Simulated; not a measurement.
# Cd started on a Si site in α-quartz SiO2, 72 atoms, charge +1

All numbers come from an electronic-structure code (PAW, plane waves, no spin–orbit coupling) at the single k point (¼, ¼, ¼) without its symmetry partners. The atoms were relaxed with PBEsol in a fixed cell; other functionals are single points on those atoms unless said otherwise. The valence top and gap of the host come from its small cell on a dense mesh, with the band extrema sought between the mesh points, lined up by the mean potential, PBEsol gap 5.72 eV, HSE06 gap 7.67 eV. The charge correction uses an assumed dielectric constant of 4.5.

Cell: a = 9.902 Å, b = 9.902 Å, c = 10.886 Å, α = 90.00°, β = 90.00°, γ = 120.00°.

Nearest atoms after relaxation, from the placed atom (for vacancies from the middle of the vacant sites): O at 2.04 Å, O at 2.04 Å, O at 2.07 Å, O at 2.07 Å, Si at 3.21 Å, Si at 3.21 Å, Si at 3.33 Å, Si at 3.33 Å.

Chemical potentials μ are those of reference phases of the elements at zero temperature by the same functional (the usual solids, diamond for C, grey Sn, and the molecules H2, N2, O2, F2, Cl2, Br2 and S8).

| functional | E(defect) − E(host) − Σ nμ + q·E_VBM (eV) | monopole (eV) | alignment (eV) | formation energy at E_F = VBM (eV) | moment (μB) | wall time, shared host |
| --- | --- | --- | --- | --- | --- | --- |
| PBEsol | 10.31 | 0.47 | 0.02 | 10.80 | 3.0 | 18 s on NVIDIA GB300 (relaxation) |
| HSE06 | 10.64 | 0.47 | 0.10 | 11.21 | 3.0 | 110 s on NVIDIA GB300 |

HSE06 one-electron levels near the gap (the ten most localised at most), from the host's valence top, not corrected for the charge's images:

| level (eV) | spin | filling | atoms sharing it | element of the atom with most weight |
| --- | --- | --- | --- | --- |
| -0.10 | up | 1.00 | 26.0 | spread |
| 0.01 | down | 1.00 | 24.7 | spread |
| 0.03 | up | 1.00 | 25.9 | spread |
| 0.14 | up | 1.00 | 16.1 | O |
| 0.16 | up | 1.00 | 18.0 | O |
| 0.19 | down | 1.00 | 24.3 | spread |
| 0.96 | down | 1.00 | 5.0 | O |
| 1.65 | down | 0.00 | 5.8 | O |
| 1.70 | down | 0.00 | 5.2 | O |
| 1.75 | down | 0.00 | 5.0 | O |

PBEsol tends to spread a hole over several anions where a hybrid would trap it on one, and single points on PBEsol atoms lack that distortion.

All elements are taken at their own reference at once; growth conditions shift these energies, within the limits that competing phases set.

One k point and a cell of this size can leave errors of several tenths of an eV in such numbers.
